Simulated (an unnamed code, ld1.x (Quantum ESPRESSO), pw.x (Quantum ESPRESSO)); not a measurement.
From atom to crystal: PAW potential for arsenic

- Element: As
- Generator: ld1.x (Quantum ESPRESSO) 7.5
- Type: PAW
- Functional: PBE
- Relativity: scalar-relativistic
- Frozen core: [Ar] 3d10
- Valence charge: 5
- Reference configuration: 4s2 4p3
- Partial waves: 4s (bound): rcut 1.45, rcutus 1.70 bohr; 4s channel at -0.15 Ry: rcut 1.45, rcutus 1.70 bohr; 4p (bound): rcut 1.80, rcutus 2.35 bohr; 4p channel at 3.35 Ry: rcut 1.80, rcutus 2.35 bohr; 4d channel at 0.35 Ry: rcut 1.50, rcutus 1.86 bohr; 4d channel at 2.8 Ry: rcut 1.50, rcutus 1.86 bohr
- Local potential: all-electron potential smoothed inside 1.30 bohr (lloc = -1)
- Core correction: Bessel-smoothed model core inside 1.40 bohr
- Augmentation charge: PSQ, radius 1.25 bohr

Atomic tests: cutoffs needed: 12 Ry and 15 Ry (the cutoffs (Ry, on a coarse ladder) from which the occupation-weighted sum of valence levels, in a spherical-Bessel basis at the reference potential, stays within 10 and 1 mRy of its value at 400 Ry); ghost test: no extra level below or beside the all-electron valence levels (s, p, d, f tested) (spherical-Bessel basis up to 400 Ry, 20 bohr box); largest excitation error: -514 meV (all-electron minus pseudo) for 4s1 4p0, out of 7 test configurations.

Crystal test: sc As in pw.x 7.5, no spin, 12³ k-points, Fermi–Dirac smearing 0.01 Ry, cutoffs 40/400 Ry. The reference is all-electron LAPW (unnamed code) with the same functional, mesh and smearing; V0 and B0 come from Birch–Murnaghan fits to the pressures at five volumes. Errors are pseudo minus all-electron; Δ is the rms difference of the E(V) curves that follow from these fits, minima aligned, over ±6 % about the mean V0. Mesh and smearing are coarse, so the numbers serve the comparison and aren't converged zero-temperature values; the lattice is a test structure that the element need not adopt.

```
V (Å³/atom)  P all-electron (GPa)  P pseudo (GPa)
     19.489                  3.99            3.17
     20.002                  1.74            0.97
     20.515                 -0.24           -0.95
     21.028                 -1.98           -2.64
     21.541                 -3.51           -4.13
```

All-electron: a0 = 2.735 Å (V0 = 20.45 Å³/atom), B0 = 75.1 GPa.

Pseudopotential: mean pressure error (GPa): -0.72; a0 (Å): 2.726; a0 error (%): -0.32; B0 error (%): +1.2; Δ (meV/atom): 3.3.

Problem. At the middle volume, how do free energy and pressure move when the wave cutoff is lowered (ecutrho held at 400 Ry)?

Solution.

```csv
cutoff (Ry),shift of F (meV/atom),shift of P (GPa)
18,+22.6,+0.49
24,+16.0,+0.21
32,+5.9,+0.07
```

The run at the middle volume (84 k-points, 7 iterations) took about 13 s on one core of a shared host (Neoverse-V1, 32 threads, 247 GiB, load 22).
